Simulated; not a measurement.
Theory: DFT PBE, scalar-relativistic, plane waves, PAW. All cells share a 420 eV cutoff and Γ-centred k meshes spaced at most about 0.3 Å⁻¹ (about 0.25 or finer for metals, 2π included). No spin polarisation.

These are static total energies at zero pressure.

Compare these two cells of In3GeO2, each relaxed at this level.

A.

```
CELL_PARAMETERS angstrom
4.32621 0.00000 0.00000
0.00000 4.32621 0.00000
0.00000 0.00000 9.90769
ATOMIC_POSITIONS crystal
In 0.50000 0.00000 0.86419
In 0.00000 0.50000 0.86419
In 0.00000 0.00000 0.24055
Ge 0.00000 0.00000 0.63937
O 0.00000 0.00000 0.46614
O 0.00000 0.00000 0.97228
```

B.

```
CELL_PARAMETERS angstrom
4.45873 0.00000 0.00000
0.00000 4.45873 0.00000
0.00000 0.00000 8.96939
ATOMIC_POSITIONS crystal
In 0.00000 0.00000 0.00000
In 0.00000 0.00000 0.33659
In 0.00000 0.00000 0.66341
Ge 0.50000 0.50000 0.00000
O 0.00000 0.50000 0.00000
O 0.50000 0.00000 0.00000
```

Question: Which form is favoured at zero pressure, and by what margin per atom?

Answer: A is lower, by 160 meV/atom. A has space group P4mm (No. 99), 30.9 Å³/atom and no gap on its mesh; B has space group P4/mmm (No. 123), 29.7 Å³/atom and no gap. Counting O atoms around Ge and In (those within 1.25 times the shortest such distance or 1.15 times the sum of covalent radii; a plus sign parts nearer from farther groups; the shortest distance is added where it is long for a bond; a slash parts the counts of unlike sites), A has In 1+1/2, Ge 1 and B has In 4/4 from 3.8 Å, Ge 4 from 2.2 Å. The lower one is the more open, so pressure narrows the difference. In A, In on a site of symmetry 2mm is surrounded by 2 O at 2.41 Å, 4 In at 3.06 Å and 2 Ge at 3.10 Å; Ge has 1 O at 1.72 Å and 4 In at 3.10 Å; O on its first site has 1 Ge at 1.72 Å and 1 In at 2.24 Å; 2 more sites not described. In B, In on a site of symmetry 4/mmm has 4 O at 2.23 Å and 2 In at 3.02 Å; Ge has 4 O at 2.23 Å; O is surrounded by 2 Ge at 2.23 Å and 2 In at 2.23 Å; 1 more site not described. Both come from invented guesses. The lowest form computed isn't among them: it has space group Cmmm (No. 65), 20.8 Å³/atom and lies 249 meV/atom below the best shown.

In P4mm, P4/mmm an odd number of electrons in the primitive cell allows no gap without spin; a larger cell or a magnetic state could open one. Cells relaxed within their symmetry can be saddle points. Some candidate types were left out of the draw beforehand, so a known form may be missing.
